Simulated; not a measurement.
How far is this MgF₂ from the hull?

These are results of an electronic-structure code, DFT PBE, scalar-relativistic, plane waves, PAW, not measurements. Settings: cutoff 420 eV, Γ-centred meshes spaced at most about 0.3 Å⁻¹ (2π included), Gaussian smearing. No spin polarisation.

Energies over the elements count from the elements' standard structures at the same level (F₂ as a molecule), with no fitted energy shifts.

These are static total energies at zero pressure.

The competitors are the elements and 1 reference phase of this chemical system (from databases or known types: MgF2), relaxed at the same level; other known phases may be missing.

The candidate was reached from: 3-, 6-connected net.

```
CELL_PARAMETERS angstrom
4.66203 0.00000 0.00000
0.00000 5.64410 0.00000
0.00000 0.00000 5.12289
ATOMIC_POSITIONS crystal
Mg 0.00000 0.65698 0.75000
Mg 0.50000 0.84302 0.25000
Mg 0.00000 0.34302 0.25000
Mg 0.50000 0.15698 0.75000
F 0.72819 0.11610 0.41763
F 0.77181 0.38390 0.91763
F 0.22819 0.38390 0.58237
F 0.27181 0.11610 0.08236
F 0.27181 0.88390 0.58237
F 0.22819 0.61610 0.08236
F 0.77181 0.61610 0.41763
F 0.72819 0.88390 0.91763
```

Question: Where does it stand against these competitors?

Answer: Not the lowest form: another structure of the same formula lies lower. Its formation energy is -3.513 eV/atom. The lowest competing phase at this composition is this:

| phase | space group | source | share of atoms | ΔE_f (eV/atom) |
| --- | --- | --- | --- | --- |
| MgF2 | P4_2/mnm (No. 136) | COD | 1.0000 | -3.522 |

The candidate lies 9 meV/atom above this phase. The candidate matches no cell in the subsets of the Crystallography Open Database and the Materials Project at hand. That margin is within the range where metastable phases are often made. Checks: no imaginary mode on a 2×1×1 q mesh.
